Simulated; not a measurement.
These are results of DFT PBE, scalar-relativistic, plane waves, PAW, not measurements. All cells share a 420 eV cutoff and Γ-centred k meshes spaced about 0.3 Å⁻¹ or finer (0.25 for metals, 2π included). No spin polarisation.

All energies are static (0 K, no zero-point motion).

Two forms of As4Se were relaxed alike.

A.

```xyz
5
Lattice="1.9284 1.1134 8.1652 -1.9284 1.1134 8.1652 0.0000 -2.2268 8.1652" Properties=species:S:1:pos:R:3 pbc="T T T"
As    0.0000    0.0000   14.5728
As    0.0000    0.0000    4.9835
As    0.0000    0.0000    9.9230
As    0.0000    0.0000   19.5122
Se    0.0000    0.0000    0.0000
```

B.

```xyz
5
Lattice="3.7544 0.0000 0.0000 -1.8772 3.2514 0.0000 0.0000 0.0000 8.9229" Properties=species:S:1:pos:R:3 pbc="T T T"
As    0.0000    2.1676    7.0620
As    0.0000    2.1676    3.2773
As    1.8772    1.0838    1.8609
As    1.8772    1.0838    5.6456
Se    0.0000    0.0000    0.0000
```

Problem. Which would you expect to be lower, and how large is the difference?

Solution. A is lower, by 34 meV/atom. A has space group R-3m (No. 166), 21.0 Å³/atom and no gap on its mesh; B has space group P-3m1 (No. 164), 21.8 Å³/atom and no gap. Counting As atoms around Se (those within 1.25 times the shortest such distance or 1.15 times the sum of covalent radii; the shortest distance is added where it is long for a bond), A has Se 6 from 2.8 Å and B has Se 6 from 2.9 Å. B holds As–As nets (shortest 2.59 Å); in A the shortest As–As distance is 2.64 Å, near bonding range too. Even the lower one lies +0.09 eV/atom against the reference forms of the elements (uncorrected), so neither is stable at this level. Both come from trial cells of a structure search, whose lowest cell (C2/m, 22.1 Å³/atom) lies 17 meV/atom below the lower of the two.

No dispersion correction is applied, so the spacing and binding between layers, chains or molecules are poorly described (P-3m1), and this can change margins and order among such cells. Cells relaxed within their symmetry can be saddle points. Some structure types and database cells were kept out of the candidates from the start, so a known form may be missing.

Timing: 3 of the runs behind this (PBE cell relaxation; inputs of 5 atoms) took 74 s to 3.1 min of wall time each, on one thread of Intel Xeon 6975P-C (Granite Rapids). Launch command: `dft run input.yaml --threads 1 --pin off --max-ram 2560MiB --backend cpu --events-out ev --progress --plain --runs-dir out`. The hosts were shared, and the program was a development build.
